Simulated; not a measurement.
**SrZrN2 (ordering on rocksalt) under strain**

SrZrN2 as one 4-atom ordering (R-3m) on the rocksalt lattice, relaxed with r2SCAN in a plane-wave code. It is trigonal, R-3m (No. 166); a = 3.373 Å, c = 17.750 Å in the conventional setting, 14.57 Å³ an atom. Sr is surrounded by 6 N at 2.63 Å; Zr is surrounded by 6 N at 2.28 Å; N is surrounded by 3 Zr at 2.28 Å and 3 Sr at 2.63 Å.

The axes x, y and z are those of this cell:
```
Sr Zr N
1.0
     1.68648    0.97369    5.91670
    -1.68648    0.97369    5.91670
     0.00000   -1.94738    5.91670
Sr Zr N
1 1 2
Direct
  0.00000 0.00000 0.00000
  0.50000 0.50000 0.50000
  0.23346 0.23346 0.23346
  0.76654 0.76654 0.76654
```

Unstrained: The r2SCAN gap is indirect, 0.630 eV (Γ to F), below the direct gap of 1.127 eV at F. With HSE06 the valence top lies at Γ and the conduction bottom at F, 1.172 eV higher; the smallest vertical gap, at F, is 1.732 eV. Meshes: r2SCAN 8×8×8, HSE06 6×6×6. Strains are changes of length per length, and xy shears are angles. After each strain the atoms were relaxed again with r2SCAN within the symmetry that the strain leaves, so tilts or polar shifts that break it weren't tested; points keep the names that they have in the unstrained zone. No spin polarisation and no zero-point or thermal motion; the cell was built from a prototype and may be hypothetical.

Changes of the least gap in eV (an overlap counts as a negative gap):
```csv
strain,volume change (%),space group,r2SCAN,HSE06,"energy rise, r2SCAN (meV/atom)"
"xy shear, engineering strain (angle) -5.87 %",-0.1,P-1,-0.262,-0.254,18.9
"biaxial -0.86 % in x and y, z held",-1.7,R-3m,-0.044,-0.044,2.8
```

Xy shear, engineering strain (angle) -5.87 %. HSE06: the gap goes from 1.172 to 0.918 eV (-0.254 eV); with r2SCAN the top three valence levels at Γ, grouped 2+1 from the top over 211 meV, become 1+1+1 over 349 meV. Stress change with r2SCAN, compression positive: xx +0.38, yy +0.72, zz +0.22, xy +7.05, xz +0.57, yz +0.29 GPa.

Biaxial -0.86 % in x and y, z held. HSE06: the gap goes from 1.172 to 1.128 eV (-0.044 eV); with r2SCAN the top three valence levels at Γ, grouped 2+1 from the top over 211 meV, become 2+1 over 243 meV. Stress change with r2SCAN, compression positive: xx +3.67, yy +3.67, zz +1.31 GPa.

The splittings at Γ are without spin-orbit coupling, which regroups them where it is of like size or larger.

Wall-clock times with 4 atoms in the input: r2SCAN single point (3 runs), 2.1 to 28 s each; HSE06 single point (3 runs), 40 s to 9.1 min each. They ran on 2 to 4 threads (processor not recorded). Launch command of the longest: `dft run input.yaml --threads 2 --pin off --max-ram 2211MiB --backend cpu --events-out ev --progress --plain --runs-dir out`. Each time covers all that its run computed. The program was a development build.
